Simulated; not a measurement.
# BeTeO4 in 4 trial structures

BeTeO4 was placed in 4 structures, borrowed from other compounds or built from prototypes, and relaxed with PBEsol and then r2SCAN+rVV10 in a PAW code, symmetry kept. Energies are static, from a final single point; gaps are the least over its mesh and special points. No spin polarisation and no zero-point or thermal terms; whether a cell exists isn't addressed.

```
                start  ends in  volume (Å³/atom)  energy, r2SCAN+rVV10 (meV/atom)  gap, r2SCAN+rVV10 (eV)    shaken (PBEsol)
 AlSbO4 type (No. 65)     Cmmm              9.40                                0                    1.73  returns (6 atoms)
BaSrI4 type (No. 166)     R-3m              9.42                              554                    1.08      falls 476 meV
   BPS4 type (No. 23)    I-42m             12.52                              227                    2.10      falls 187 meV
NaHoF4 type (No. 123)   P4/mmm              9.16                              603                   metal      falls 514 meV
```
Energies count from the lowest cell; the last column tells what a randomly displaced small cell does when relaxed without symmetry, which tests only the distortions that fit it.

Of the symmetric cells the lowest is the one started from AlSbO4 type (No. 65), which ends in Cmmm (No. 65), 227 meV an atom below the next (BPS4 type (No. 23)). With PBEsol some shaken cells land within 15 meV an atom of the lowest symmetric one. Other structures, not tried here, could lie lower.

The cells shaken are PBEsol's, whose volumes can differ from those tabled by ten per cent. The falls are PBEsol's, in meV an atom on the shaken cell's own mesh; a cell that falls isn't a minimum, and its place in the table may change once it distorts.

The cells in order of energy (the first three):
- AlSbO4 type (No. 65): Cmmm, 9.40 Å³ an atom. Be is surrounded by 6 O at 1.87–1.88 Å; Te is surrounded by 6 O at 1.87–1.96 Å; O is surrounded by 1 Te at 1.87 Å and 2 Be at 1.87 Å; O is surrounded by 1 Be at 1.88 Å and 2 Te at 1.96 Å.
- BPS4 type (No. 23): I-42m, 12.52 Å³ an atom. Around Be lie 4 O at 1.67 Å; around Te lie 4 O at 1.84 Å; around O lie 1 Be at 1.67 Å and 1 Te at 1.84 Å.
- BaSrI4 type (No. 166): R-3m, 9.42 Å³ an atom. Be is surrounded by 2 O at 1.73 Å; Te is surrounded by 2 O at 1.81 Å; O is surrounded by 1 Te at 1.81 Å; O is surrounded by 1 Be at 1.73 Å.

The lowest symmetric cell:
```
CELL_PARAMETERS angstrom
3.00433 -3.16141 0.00000
3.00433 3.16141 0.00000
0.00000 0.00000 2.97055
ATOMIC_POSITIONS crystal
Be 0.50000 0.50000 0.50000
Te 0.00000 0.00000 0.00000
O 0.68919 0.68919 0.00000
O 0.79709 0.20291 0.50000
O 0.20291 0.79709 0.50000
O 0.31081 0.31081 0.00000
```

Spin-orbit coupling is left out, which matters wherever the heavy atoms make up the band edges.

Wall times with 6 atoms in the input: r2SCAN+rVV10 single point (4 runs), 6.5 to 31 s each; r2SCAN+rVV10 relaxation (4 runs), 19 to 96 s each; PBEsol relaxation (8 runs), 8.3 s to 5 min each. They ran on 2 threads of various AMD EPYC, Arm Neoverse and Intel Xeon processors. Launch command: `dft run input.yaml --threads 2 --pin off --max-ram 2211MiB --backend cpu --events-out ev --progress --plain --runs-dir out`. Each time covers all that its run computed. The hosts were shared, and the program was a development build.
